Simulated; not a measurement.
The elements of this relaxed trial crystal are hidden behind letters.

```
lattice vectors (Å)
   5.2770    0.0000    0.0000
   0.0000    5.2770    0.0000
   0.0000    0.0000    5.2770
fractional positions
X 0.0000 0.5000 0.5000
X 0.5000 0.5000 0.0000
X 0.5000 0.0000 0.5000
Z 0.0000 0.0000 0.0000
Q 0.7741 0.7741 0.2259
Q 0.7741 0.2259 0.7741
Q 0.2259 0.7741 0.7741
Q 0.2259 0.2259 0.2259
```

Theory: DFT PBE, scalar-relativistic, plane waves, PAW. Plane waves to 420 eV, a 6×6×6 mesh through Γ for the 8-atom cell and 0.02 eV Gaussian smearing; no spin polarisation.

- Space group: P-43m (No. 215)
- Conventional cell: a = 5.277 Å
- Volume per atom: 18.37 Å³
- Density: 2.44 g/cm³
- Energy over the elements: −0.421 eV/atom
- Gap on the 6×6×6 mesh of the 8-atom cell: 1.04 eV

Energies are uncorrected and count from the elements' standard states at the same level.

Q: X is a p-block element of period 3, Z is a p-block element of period 2 and Q is a p-block element of period 3. Which elements are they?

A: X = Al, Z = B, Q = P, so the formula is Al3BP4. Density times volume gives a mean mass of 2.44 × 18.37/1.6605 = 27.0 u per atom, and this set has 27.0 u. Al has 4 P at 2.37 Å; B is surrounded by 4 P at 2.06 Å; P has 1 B at 2.06 Å and 3 Al at 2.37 Å. Other sets within the hints have nearly the same mass, so mass alone doesn't settle it; this one was computed.

Kohn–Sham gaps at this level usually fall short of measured ones. Symmetry constrained the relaxation, so the result can be a saddle point. Another cell of the same search, in Pmn2_1, lies 55 meV/atom lower, so this cell isn't the stable form at this level.

Cost: 3 of the runs behind this (PBE cell relaxation; inputs of 8 to 16 atoms) took 5.3 to 83 s of wall time each, on one thread of Intel Xeon 6975P-C (Granite Rapids). Launch command: `dft run input.yaml --threads 1 --pin off --max-ram 2560MiB --backend cpu --events-out ev --progress --plain --runs-dir out`. The hosts were shared, so the times are rough. The program was a development build.
